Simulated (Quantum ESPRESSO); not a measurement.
Crystal: MoSe2.

```
Mo Se
1.0
     0.00000    3.15174    3.15174
     3.15174    0.00000    3.15174
     3.15174    3.15174    0.00000
Mo Se
1 2
Direct
  0.00000 0.00000 0.00000
  0.25000 0.25000 0.25000
  0.75000 0.75000 0.75000
```

Measurements of this composition are mostly on another form, of space group No. 194.

Alike in all runs: program Quantum ESPRESSO 7.5; functional LDA; potentials or basis GBRV 1.5 LDA; cutoff 612 eV; density cutoff 4898 eV; k mesh 5 × 5 × 5; occupations gaussian, width 0.05 eV; hubbard terms Mo d U = 4 eV.

The same cell was started in several ways:

```tsv
start	free energy over the lowest (meV/atom)	net moment (μB)	site or absolute moments (μB)	gap
collinear spin, zero start; state nm spin; fixed moment 0; occupations crystal field	376.5	0.00	-	-
no spin polarisation; state nm; occupations crystal field	376.5	-	-	none (metal or under the smearing width)
collinear spin, ferromagnetic start of up to 2 μB; state fm; occupations crystal field	0.0	2.19	Mo +2.11; Se -0.20	none (metal or under the smearing width)
```

Allowing spin polarisation gains 376 meV/atom. Runs with fixed or held moments lie higher by the price of the constraint. A still lower state may exist.

Caveats: U without spin polarisation on a metal has little footing (some runs); the total moment is fixed, so each spin has its own Fermi level (some runs).

Time and hardware: 3 timed runs behind this (LDA+U single point; inputs of 3 atoms) took 36 to 63 s of wall time each, on 2 MPI ranks of Arm Neoverse V2. Launch command of the longest: `OMP_NUM_THREADS=1 mpirun -n 2 pw.x -nk 2 -in pw.in > pw.out`. The hosts were shared, so the times are rough.
